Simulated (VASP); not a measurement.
# TiO₂: screened Coulomb integrals of an active space by constrained RPA, by functional

TiO₂, molecule in box, 3 atoms in the cell.

| Functional | Screened Coulomb integral, mean over all pairs of target states (eV) | Bare Coulomb integral, mean over all pairs (eV) | Screened exchange between different states, mean (eV) | Bare exchange between different states, mean (eV) | Time (s) |
|---|---|---|---|---|---|
| PBE | 7.22 | 8.65 | 0.06 | 0.13 | 125 |
| LDA | 7.41 | 8.95 | 0.07 | 0.13 | 89 |
| r2SCAN | 7.50 | 8.94 | 0.06 | 0.11 | 306 |

## Input of the first row

INCAR.step1:
```
ALGO = Normal ; EDIFF = 1E-7
ENCUT = 420 ; GGA = PE
ISMEAR = -1 ; LASPH = T
LCHARG = F ; LWAVE = T
NELM = 150 ; PREC = Accurate
SIGMA = 0.02
```

INCAR.step2, as INCAR.step1 but for:
```
- NELM = 150
+ LOPTICS = T
+ NBANDS = 364
+ NELM = 40
+ NELMIN = 12
```

INCAR.step3:
```
ALGO = CRPA ; ENCUT = 420
ENCUTGW = 80 ; GGA = PE
ISMEAR = -1 ; LASPH = T
LCHARG = F ; LOCALIZED_BASIS = BLOCH
LWAVE = F ; NBANDS = 368
NCRPA_BANDS = 12 13 ; NTARGET_STATES = 12 13
PREC = Accurate ; PRECFOCK = Fast
SIGMA = 0.02
```

KPOINTS:
```
k-points
0
Gamma
  1 1 1
```

POSCAR:
```
TiO2
1.0
   10.9800000000      0.0000000000      0.0000000000
    0.0000000000     10.4200000000      0.0000000000
    0.0000000000      0.0000000000     10.2200000000
O Ti
2 1
Direct
    0.5900318700      0.5681765900      0.5597260300
    0.4099681300      0.4371209200      0.4402739700
    0.5184471700      0.4318234100      0.5486692700
```

Commands (each step's output is kept before the next begins):
```
cat potpaw_PBE.64/O_GW/POTCAR potpaw_PBE.64/Ti_sv_GW/POTCAR > POTCAR
cp INCAR.step1 INCAR
mpirun -np 8 vasp_std > vasp.out
cp INCAR.step2 INCAR
mpirun -np 8 vasp_std > vasp.out
cp INCAR.step3 INCAR
mpirun -np 8 vasp_std > vasp.out
```

Changes of the last row against the first:
```
(all steps)
- GGA = PE
+ METAGGA = R2SCAN
+ LMIXTAU = True
```

VASP 6.6.1 took 125 s on 8 cores (AMD EPYC 7R13 (Zen 3)), a shared host.
